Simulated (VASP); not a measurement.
**PbSnO3 in VASP: one cell, several levels of theory**

PbSnO3, cubic perovskite is computed at one geometry. Runs: PBE, r2SCAN. The results are then set beside those of the unnamed code for the same cell. This is a trial cell built on a prototype, not taken from a measured structure, and it needn't be the compound's ground state.

The runs shown are made with VASP 6.6.1. PAW datasets, plane waves. These are computed values for a spin-unpolarised cell that may be hypothetical; none is a measurement.

**1. The system as given**

The cell comes from an earlier relaxation with r2SCAN in another program.

It is cubic, Pm-3m (No. 221); conventional cell a = 4.076 Å, 13.54 Å³ an atom. Around Pb lie 12 O at 2.88 Å; around Sn lie 6 O at 2.04 Å; around O lie 2 Sn at 2.04 Å and 4 Pb at 2.88 Å.

The structure in full:

```cif
data_structure
_symmetry_space_group_name_H-M 'P 1'
_symmetry_Int_Tables_number 1
_cell_length_a 4.0756
_cell_length_b 4.0756
_cell_length_c 4.0756
_cell_angle_alpha 90.000
_cell_angle_beta 90.000
_cell_angle_gamma 90.000
_cell_volume 67.70
loop_
_atom_site_label
_atom_site_type_symbol
_atom_site_fract_x
_atom_site_fract_y
_atom_site_fract_z
_atom_site_occupancy
Pb1 Pb 0.00000 0.00000 0.00000 1
Sn1 Sn 0.50000 0.50000 0.50000 1
O1 O 0.50000 0.50000 0.00000 1
O2 O 0.50000 0.00000 0.50000 1
O3 O 0.00000 0.50000 0.50000 1
```

**2. PBE**

Contents of INCAR:

```
ENCUT = 520.000000
SIGMA = 0.020000
EDIFF = 1.00e-07
GGA = PE
PREC = Accurate
IBRION = -1
ISIF = 2
ISMEAR = -1
NBANDS = 31
NELM = 120
NSW = 0
LASPH = .TRUE.
LCHARG = .FALSE.
LWAVE = .FALSE.
LREAL = .FALSE.
```

Contents of KPOINTS:

```
KPOINTS created by Atomic Simulation Environment
0
Gamma
6 6 6
0 0 0
```

Contents of KPOINTS_OPT:

```
special points
5
Reciprocal
0.0000000000 0.0000000000 0.0000000000 1
0.0000000000 0.5000000000 0.0000000000 1
0.5000000000 0.5000000000 0.0000000000 1
0.5000000000 0.5000000000 0.5000000000 1
0.0000000000 0.5000000000 0.5000000000 1
```

Contents of POSCAR:

```
Pb Sn O
 1.0000000000000000
     4.0755601958636696    0.0000000000000000   -0.0000000000000000
     0.0000000000000000    4.0755601958636696    0.0000000000000000
    -0.0000000000000000    0.0000000000000000    4.0755601958636696
 Pb  Sn  O
   1   1   3
Cartesian
  0.0000000000000000 -0.0000000000000000  0.0000000000000000
  2.0377800979318348  2.0377800979318348  2.0377800979318348
  2.0377800979318348  2.0377800979318348 -0.0000000000000000
  2.0377800979318348  0.0000000000000000  2.0377800979318348
 -0.0000000000000000  2.0377800979318348  2.0377800979318348
```

The run uses the recommended PBE PAW datasets (46 valence electrons a neutral cell).

The run is started by

```console
> mpirun -np 1 vasp_std
```

Standard output, without the iteration lines:

```text
POSCAR found type information on POSCAR PbSnO
 POSCAR found :  3 types and       5 ions
 LDA part: xc-table for (Slater+PW92), standard interpolation
 POSCAR, INCAR and KPOINTS ok, starting setup
 FFT: planning ... GRIDC
 FFT: planning ... GRID_SOFT
 FFT: planning ... GRID
 WAVECAR not read
 entering main loop
 Start KPOINTS_OPT (optional k-point list driver)
k-point batch [1-5\5]
```

OSZICAR:

```text
N       E                     dE             d eps       ncg     rms          rms(c)
DAV:   1     0.569986680573E+03    0.56999E+03   -0.22557E+04  1300   0.214E+03
DAV:   2     0.480577160964E+02   -0.52193E+03   -0.48970E+03  1328   0.573E+02
DAV:   3    -0.308706960413E+02   -0.78928E+02   -0.76571E+02  1482   0.206E+02
DAV:   4    -0.345099902981E+02   -0.36393E+01   -0.36232E+01  1444   0.474E+01
DAV:   5    -0.346366480175E+02   -0.12666E+00   -0.12663E+00  1569   0.947E+00    0.145E+01
DAV:   6    -0.288896138577E+02    0.57470E+01   -0.19436E+01  1831   0.550E+01    0.532E+00
DAV:   7    -0.289647979543E+02   -0.75184E-01   -0.20480E+00  1380   0.857E+00    0.294E+00
DAV:   8    -0.289305342404E+02    0.34264E-01   -0.31000E-01  1641   0.487E+00    0.793E-01
DAV:   9    -0.289150833870E+02    0.15451E-01   -0.72649E-02  1905   0.303E+00    0.162E-01
DAV:  10    -0.289160886916E+02   -0.10053E-02   -0.10367E-02  1817   0.104E+00    0.893E-02
DAV:  11    -0.289159931113E+02    0.95580E-04   -0.74643E-04  1854   0.278E-01    0.342E-02
DAV:  12    -0.289159962604E+02   -0.31492E-05   -0.20929E-04  1756   0.104E-01    0.205E-02
DAV:  13    -0.289159944826E+02    0.17778E-05   -0.85015E-06  1884   0.264E-02    0.108E-02
DAV:  14    -0.289159927799E+02    0.17027E-05   -0.90314E-07  1717   0.920E-03    0.590E-03
DAV:  15    -0.289159919769E+02    0.80304E-06   -0.12335E-06  1682   0.107E-02    0.110E-03
DAV:  16    -0.289159919112E+02    0.65636E-07   -0.20465E-07   987   0.270E-03
   1 F= -.28915992E+02 E0= -.28915992E+02  d E =-.127183E-12
       N       E                     dE             ncg
DAV:   1     0.331241970369E+04   -0.45303E+04      333
DAV:   2     0.823905845741E+03   -0.24885E+04      317
DAV:   3     0.450856039817E+03   -0.37305E+03      354
DAV:   4     0.432616795487E+03   -0.18239E+02      359
DAV:   5     0.431973923333E+03   -0.64287E+00      423
DAV:   6     0.431951445241E+03   -0.22478E-01      390
DAV:   7     0.431949825573E+03   -0.16197E-02      448
DAV:   8     0.431949815120E+03   -0.10453E-04      383
DAV:   9     0.431949814835E+03   -0.28467E-06      343
DAV:  10     0.431949814826E+03   -0.95379E-08      246
```

The lines after F= are the extra pass for the points of KPOINTS_OPT, at fixed density; their E is not a total energy.

From OUTCAR:

```text
k-points           NKPTS =     20   k-points in BZ     NKDIM =     20   number of bands    NBANDS=     31

   NELECT =      46.0000    total number of electrons

   dimension x,y,z NGX =    30 NGY =   30 NGZ =   30
   dimension x,y,z NGXF=    60 NGYF=   60 NGZF=   60

  energy-cutoff  :      520.00
  volume of cell :       67.70
      direct lattice vectors                 reciprocal lattice vectors
     4.075560196  0.000000000  0.000000000     0.245365042  0.000000000  0.000000000
     0.000000000  4.075560196  0.000000000     0.000000000  0.245365042  0.000000000
     0.000000000  0.000000000  4.075560196     0.000000000  0.000000000  0.245365042

 k-points in reciprocal lattice and weights: KPOINTS created by Atomic Simulation Env
   0.00000000  0.00000000  0.00000000       0.005
   0.16666667  0.00000000  0.00000000       0.028
   0.33333333  0.00000000  0.00000000       0.028
   0.50000000  0.00000000  0.00000000       0.014
   0.16666667  0.16666667  0.00000000       0.056
   0.33333333  0.16666667  0.00000000       0.111
   0.50000000  0.16666667  0.00000000       0.056
   0.33333333  0.33333333  0.00000000       0.056
[... 12 more k-points ...]

 E-fermi :   6.8817

 k-point     1 :       0.0000    0.0000    0.0000
  band No.  band energies     occupation
      1     -14.3235      2.00000
      2     -14.3235      2.00000
      3     -13.3775      2.00000
      4     -13.3775      2.00000
      5     -13.3775      2.00000
      6     -11.9237      2.00000
      7      -9.2494      2.00000
      8      -9.2494      2.00000
      9      -9.0583      2.00000
     10      -9.0583      2.00000
     11      -9.0583      2.00000
     12      -8.2508      2.00000
     13      -8.2508      2.00000
     14       0.4465      2.00000
     15       1.1069      2.00000
     16       1.1069      2.00000
     17       1.1069      2.00000
     18       5.0018      2.00000
     19       5.0018      2.00000
     20       5.0018      2.00000
     21       5.2651      2.00000
     22       5.2651      2.00000
     23       5.2651      2.00000
     24       7.8141      0.00000
     25      13.3892      0.00000
     26      13.3892      0.00000
     27      13.3892      0.00000
     28      16.1169      0.00000
     29      16.1169      0.00000
     30      18.9613      0.00000
     31      18.9614      0.00000

 k-point     2 :       0.1667    0.0000    0.0000
  band No.  band energies     occupation
      1     -14.3217      2.00000
      2     -14.2413      2.00000
      3     -13.3822      2.00000
      4     -13.3822      2.00000
      5     -13.3771      2.00000
      6     -11.8007      2.00000
      7      -9.3076      2.00000
      8      -9.2216      2.00000
      9      -9.0671      2.00000
     10      -9.0671      2.00000
     11      -9.0584      2.00000
     12      -8.5507      2.00000
     13      -8.2841      2.00000
     14      -0.0035      2.00000
     15       1.2340      2.00000
     16       1.2340      2.00000
     17       1.5704      2.00000
     18       4.9445      2.00000
     19       4.9445      2.00000
     20       4.9822      2.00000
     21       5.2044      2.00000
     22       5.2601      2.00000
     23       5.2601      2.00000
     24       8.6837      0.00000
     25      12.1427      0.00000
     26      13.0810      0.00000
     27      13.0810      0.00000
     28      16.4958      0.00000
     29      17.2178      0.00000
     30      18.6684      0.00000
     31      18.6684      0.00000

 k-point     3 :       0.3333    0.0000    0.0000
  band No.  band energies     occupation
      1     -14.3180      2.00000
      2     -14.0724      2.00000
      3     -13.3918      2.00000
      4     -13.3918      2.00000
      5     -13.3762      2.00000
      6     -11.4030      2.00000
      7      -9.7850      2.00000
      8      -9.1591      2.00000
      9      -9.0846      2.00000
     10      -9.0846      2.00000
     11      -9.0586      2.00000
     12      -8.9228      2.00000
     13      -8.3577      2.00000
     14      -0.4014      2.00000
     15       1.5195      2.00000
     16       1.5195      2.00000
     17       1.7953      2.00000
     18       4.7139      2.00000
     19       4.7139      2.00000
     20       5.0880      2.00000
     21       5.3350      2.00000
     22       5.3350      2.00000
     23       5.5327      2.00000
     24       9.8541      0.00000
     25      10.9831      0.00000
     26      12.5435      0.00000
     27      12.5435      0.00000
     28      17.3875      0.00000
     29      18.0401      0.00000
     30      18.3396      0.00000
     31      18.3396      0.00000

 k-point     4 :       0.5000    0.0000    0.0000
  band No.  band energies     occupation
      1     -14.3162      2.00000
      2     -13.9863      2.00000
      3     -13.3965      2.00000
      4     -13.3965      2.00000
      5     -13.3758      2.00000
      6     -10.8204      2.00000
      7     -10.5306      2.00000
      8      -9.1230      2.00000
      9      -9.0933      2.00000
     10      -9.0933      2.00000
     11      -9.0587      2.00000
     12      -8.9776      2.00000
     13      -8.3995      2.00000
     14      -0.5329      2.00000
     15       1.6840      2.00000
     16       1.6840      2.00000
     17       1.7817      2.00000
     18       4.5620      2.00000
     19       4.5620      2.00000
     20       5.0322      2.00000
     21       5.3875      2.00000
     22       5.3875      2.00000
     23       6.1112      2.00000
     24       9.1550      0.00000
     25      11.9076      0.00000
     26      12.3039      0.00000
     27      12.3039      0.00000
     28      17.0094      0.00000
     29      17.9506      0.00000
     30      18.2163      0.00000
     31      18.2163      0.00000

 k-point     5 :       0.1667    0.1667    0.0000
  band No.  band energies     occupation
      1     -14.2818      2.00000
      2     -14.1935      2.00000
      3     -13.3874      2.00000
      4     -13.3825      2.00000
      5     -13.3816      2.00000
      6     -11.6888      2.00000
      7      -9.3261      2.00000
      8      -9.2404      2.00000
      9      -9.0771      2.00000
     10      -9.0685      2.00000
     11      -9.0645      2.00000
     12      -8.6773      2.00000
     13      -8.4473      2.00000
     14      -0.2697      2.00000
     15       1.1510      2.00000
     16       1.3511      2.00000
     17       1.9266      2.00000
     18       4.8092      2.00000
     19       4.9541      2.00000
     20       4.9781      2.00000
     21       5.2073      2.00000
     22       5.3223      2.00000
     23       5.4372      2.00000
     24       9.2800      0.00000
     25      11.7904      0.00000
     26      12.4117      0.00000
     27      12.7841      0.00000
     28      16.9353      0.00000
     29      17.9021      0.00000
     30      18.3059      0.00000
     31      18.4829      0.00000

 k-point     6 :       0.3333    0.1667    0.0000
  band No.  band energies     occupation
      1     -14.2655      2.00000
      2     -14.0277      2.00000
      3     -13.3976      2.00000
      4     -13.3919      2.00000
      5     -13.3815      2.00000
      6     -11.3238      2.00000
      7      -9.7911      2.00000
      8      -9.2022      2.00000
      9      -9.0928      2.00000
     10      -9.0829      2.00000
     11      -9.0651      2.00000
     12      -8.9477      2.00000
     13      -8.5405      2.00000
     14      -0.5038      2.00000
     15       0.7328      2.00000
     16       1.6117      2.00000
     17       2.6893      2.00000
     18       4.4706      2.00000
     19       4.8023      2.00000
     20       5.0568      2.00000
     21       5.2496      2.00000
     22       5.5311      2.00000
     23       5.7481      2.00000
     24      10.0991      0.00000
     25      11.2870      0.00000
     26      12.0842      0.00000
     27      12.2502      0.00000
     28      17.3315      0.00000
     29      17.9263      0.00000
     30      18.1593      0.00000
     31      18.3434      0.00000

[... the tables of k-points 7 to 20 left out ...]

  Total        2.4911884      2.4911884      2.4911884      0.0000000     -0.0000000      0.0000000
  in kB       58.9596937     58.9596937     58.9596937      0.0000000     -0.0000000      0.0000000
  external PRESSURE =      58.9596937 kB  Pullay stress =       0.0000000 kB

 POSITION                                       TOTAL-FORCE (eV/Angst)
 -----------------------------------------------------------------------------------
      0.00000      0.00000      0.00000         0.000000      0.000000      0.000000
      2.03778      2.03778      2.03778         0.000000      0.000000      0.000000
      2.03778      2.03778      0.00000         0.000000      0.000000      0.000000
      2.03778      0.00000      2.03778         0.000000      0.000000      0.000000
      0.00000      2.03778      2.03778         0.000000      0.000000      0.000000
 -----------------------------------------------------------------------------------
    total drift:                                0.000000      0.000000     -0.000000

  FREE ENERGIE OF THE ION-ELECTRON SYSTEM (eV)
  ---------------------------------------------------
  free  energy   TOTEN  =       -28.9159919112 eV

  energy  without entropy=      -28.9159919112  energy(sigma->0) =      -28.91599191
```

Hardware: 1 MPI rank of Intel Xeon Platinum 8488C, shared host.

The levels at the points of KPOINTS_OPT are read from vasprun.xml.

Near the gap, in eV above the top of the last filled band v; c is the band after it:

```csv
point,v−1,v,c,c+1
Γ,-1.08,-1.08,1.47,7.04
X,-0.96,-0.24,2.81,5.56
M,-0.66,0.00,4.78,4.84
R,-0.03,-0.03,6.33,6.33
```

PBE gives an indirect gap of 1.47 eV, from M to Γ; the least direct gap is 2.55 eV. Pressure: 5.90 GPa; the forces vanish within 0.01 eV/Å.

(Continued in part 2 of 2.)

Wall-clock times with 5 atoms in the input: PBE single point, 40 s; r2SCAN single point, 2.2 min. They ran on one MPI rank of Intel Xeon Platinum 8488C. Each time covers all that its run computed. The machines were shared with other jobs, which can slow a run.
